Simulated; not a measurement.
Relaxing zirconium (beta-Sn type)

Computed with DFT, PBE, plane waves (420 eV) with PAW, scalar-relativistic.

k-point mesh 12×12×8, Fermi-Dirac smearing 0.1 eV, no spin polarisation. Cell and atoms relax.

Starting structure:

```cif
data_structure
_symmetry_space_group_name_H-M 'P 1'
_symmetry_Int_Tables_number 1
_cell_length_a 4.2724
_cell_length_b 4.2724
_cell_length_c 4.2724
_cell_angle_alpha 97.454
_cell_angle_beta 97.454
_cell_angle_gamma 137.779
_cell_volume 48.89
loop_
_atom_site_label
_atom_site_type_symbol
_atom_site_fract_x
_atom_site_fract_y
_atom_site_fract_z
_atom_site_occupancy
Zr1 Zr 0.00000 0.00000 0.00000 1
Zr2 Zr 0.75000 0.25000 0.50000 1
```

Task: The pressure at the start is -2.6 GPa. By how much does the volume change?

Result: From 24.44 to 23.40 Å³ per atom, -4.3 %. The final cell has a = 3.232 Å, c = 5.177 Å (c/a = 1.602).

The cell has left the beta-Sn structure type; it ends in P6_3/mmc.

Task: How much energy does the relaxation gain?

Result: 484.5 meV per atom.

The k-point mesh keeps fewer symmetry operations than the starting structure has, so the cell can leave it.

The PBE relaxation behind this (2 atoms in its input) needed 6.9 min (wall time) on one thread of Intel Xeon Platinum 8259CL (Skylake/Cascade Lake). Command: `dft run input.yaml --threads 1 --pin off --max-ram 3584MiB --backend cpu --events-out ev --progress --plain --runs-dir out`. The host was shared, so the time is rough. The program was a development build.
